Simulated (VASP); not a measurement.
ZnO, 2 atoms in the cell. The cell holds a slab with vacuum, 2 atoms: a = 3.271 Å, b = 3.271 Å, c = 28.000 Å, α = 90.00°, β = 90.00°, γ = 120.00°. The cell was built by a generator and needn't be a form met in nature.

* Program: VASP 6.6.1
* Task: single point
* Functional: PBE
* Dispersion: D3(BJ)
* Potentials or basis: VASP PAW PBE potentials, release 64 (Zn, O)
* Cutoff: 520 eV
* k mesh: 9 × 9 × 1
* Occupations: gaussian, width 0.02 eV
* Spin: no spin polarisation
* Dipole correction: yes
* Further INCAR settings: ALGO = Normal; EDIFF = 1e-07; NBANDS = 16

Potentials or basis: VASP PAW PBE potentials, release 64 (Zn, O).

Command:

```sh
$ cat potpaw_PBE.64/Zn/POTCAR potpaw_PBE.64/O/POTCAR > POTCAR
$ mpirun -np 1 vasp_std > vasp.out
```

Hardware: 1 thread of Intel(R) Xeon(R) 6975P-C (Granite Rapids), with other jobs on the host.

**Question.** How long does it take, and how much memory?

**Answer.** Run time: 55 s on 1 thread of Intel(R) Xeon(R) 6975P-C (Granite Rapids), on a shared host, peak memory 0.36 GiB. Counts: scf iterations 25, k points 12.
